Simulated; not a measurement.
The elements of this relaxed trial crystal are hidden behind letters.

```
lattice vectors (Å)
   0.0000    4.2233    4.2233
   4.2233    0.0000    4.2233
   4.2233    4.2233    0.0000
fractional positions
X 0.2500 0.2500 0.2500
X 0.7500 0.7500 0.7500
Z 0.0000 0.0000 0.0000
Q 0.7040 0.2960 0.2960
Q 0.2960 0.7040 0.2960
Q 0.2960 0.7040 0.7040
Q 0.7040 0.2960 0.7040
Q 0.2960 0.2960 0.7040
Q 0.7040 0.7040 0.2960
```

The calculation used an electronic-structure code, DFT PBE, scalar-relativistic, plane waves, PAW. Cutoff 420 eV, Γ-centred 8×8×8 mesh (9-atom cell), Gaussian smearing of 0.10 eV, collinear spin.

```
Space group                              : Fm-3m (No. 225)
Conventional cell                        : a = 8.447 Å
Volume per atom                          : 16.74 Å³
Density                                  : 3.91 g/cm³
Energy over the elements                 : −0.11 eV/atom
Gap on the 8×8×8 mesh of the 9-atom cell : 0 eV (a metal)
Net moment per atom                      : 0.89 μB
```

Energies are uncorrected and count from the elements' standard states at the same level.

**Question.** X is an s-block element of period 5, Z is an s-block element of period 5 and Q is a p-block element of period 2. Which elements are they?

**Answer.** X = Rb, Z = Sr, Q = O, so the formula is Rb2SrO6. Density times volume gives a mean mass of 3.91 × 16.74/1.6605 = 39.4 u per atom, and this set has 39.4 u. Among the elements that the hints allow, noble gases aside, only these give it. Rb has 12 O at 3.01 Å and 4 Sr at 3.66 Å; around Sr lie 6 O at 2.50 Å and 8 Rb at 3.66 Å; O has 4 O at 2.44 Å, 1 Sr at 2.50 Å and 4 Rb at 3.01 Å.

Another magnetic order may lie lower. Symmetry constrained the relaxation, so the result can be a saddle point.

Wall-clock times with 9 atoms in the input, where recorded: PBE single point, 10 s; PBE cell relaxation (2 runs), 71 to 76 s each. They ran on one thread of Arm Neoverse V1. Launch command: `dft run input.yaml --threads 1 --pin off --max-ram 2048MiB --backend cpu --events-out ev --progress --plain --runs-dir out`. Each time covers all that its run computed. The hosts were shared, and the program was a development build.
